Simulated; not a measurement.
Molecular dynamics on a 2×2×1 supercell (12 atoms) of MgBr2 (CdI2 type), relaxed with r2SCAN+rVV10. Forces come from r2SCAN in a plane-wave code: constant energy and volume (NVE), velocities drawn at 600 K, steps of 3 fs. Spin polarisation is off, nuclei are classical, and the run is far too short for thermal averages.

```yaml
crystal:
  lattice:
    - [7.6548311759, 0.0, 0.0]
    - [-3.8274155879, 6.62927826, 0.0]
    - [0.0, 0.0, 6.2693382129]
  atoms:
    - { symbol: Mg, position: [0.0, 0.0, 0.0] }
    - { symbol: Br, position: [0.1666666667, 0.3333333333, 0.2392319091] }
    - { symbol: Br, position: [0.3333333333, 0.1666666667, 0.7607680909] }
    - { symbol: Mg, position: [0.0, 0.5, 0.0] }
    - { symbol: Br, position: [0.1666666667, 0.8333333333, 0.2392319091] }
    - { symbol: Br, position: [0.3333333333, 0.6666666667, 0.7607680909] }
    - { symbol: Mg, position: [0.5, 0.0, 0.0] }
    - { symbol: Br, position: [0.6666666667, 0.3333333333, 0.2392319091] }
    - { symbol: Br, position: [0.8333333333, 0.1666666667, 0.7607680909] }
    - { symbol: Mg, position: [0.5, 0.5, 0.0] }
    - { symbol: Br, position: [0.6666666667, 0.8333333333, 0.2392319091] }
    - { symbol: Br, position: [0.8333333333, 0.6666666667, 0.7607680909] }
kpoints:
  mp_grid: { grid: [3, 3, 2] }
hamiltonian:
  xc: r2scan
scf:
  occupations: { method: fermi_dirac, width: 0.052 }
md:
  ensemble: nve
  temperature: 600
  timestep: 3.0
  n_steps: 20
  initial_velocities: maxwell_boltzmann
  seed: 9007
```

Command: `dft run input.yaml --threads 4 --pin off --max-ram 3686MiB --backend cpu --events-out ev --progress --plain --runs-dir out`.

Question: It ran on 4 threads of Arm Neoverse V2 (shared host). About how long did it take, and what peak of host memory did it reach?

Answer: About 2.7 min, with a peak of 1.4 GiB.

```tsv
step	t (fs)	T (K)	free energy F from step 0 (meV/atom)	kinetic energy (meV/atom)	largest force (eV/Å)
0	0	600	0.0	71.1	0.02
1	3	593	0.8	70.3	0.22
2	6	573	3.2	67.9	0.43
3	9	542	6.9	64.2	0.63
4	12	503	11.6	59.6	0.82
5	15	458	16.9	54.3	0.99
6	18	412	22.4	48.8	1.13
7	21	367	27.8	43.5	1.25
8	24	327	32.5	38.7	1.34
9	27	294	36.4	34.9	1.39
10	30	270	39.2	32.0	1.40
11	33	256	40.9	30.3	1.37
12	36	250	41.7	29.6	1.30
13	39	250	41.6	29.6	1.20
14	42	255	41.0	30.2	1.07
15	45	261	40.2	30.9	0.95
16	48	266	39.7	31.5	1.01
17	51	267	39.5	31.6	1.07
18	54	263	40.0	31.1	1.12
19	57	253	41.2	29.9	1.17
20	60	237	43.1	28.1	1.20
```

The temperature goes from 600 K to 237 K in 60 fs. The atoms start on their lattice sites with kinetic energy alone, so much of it first passes into potential energy. The conserved energy stays within 0.17 meV an atom. By the last step the atoms have moved 0.17 Å in the root mean square, the drift of the whole cell taken out, 0.31 Å at most.

Positions (Å) and forces (eV/Å) at step 20:
```
Mg  -0.021  -0.101   0.014     0.075   0.362  -0.242
Br   0.235   2.382   1.408    -0.847  -0.696   0.492
Br   1.936   0.853   4.753    -0.035   0.431   0.197
Mg  -1.971   3.387   0.218     0.198  -0.343  -0.454
Br  -2.008   5.516   1.631     0.195   0.176  -0.345
Br   0.012   4.347   4.769    -0.387   0.327  -0.098
Mg   3.897  -0.015  -0.029    -0.286   0.167  -0.014
Br   3.796   2.284   1.627     0.061  -0.246  -0.607
Br   5.743   1.191   4.791     0.084  -0.059   0.276
Mg   1.911   3.338  -0.145     0.454  -0.198  -0.052
Br   1.872   5.593   1.465     0.193  -0.062   0.169
Br   3.728   4.356   4.615     0.294   0.142   0.677
```
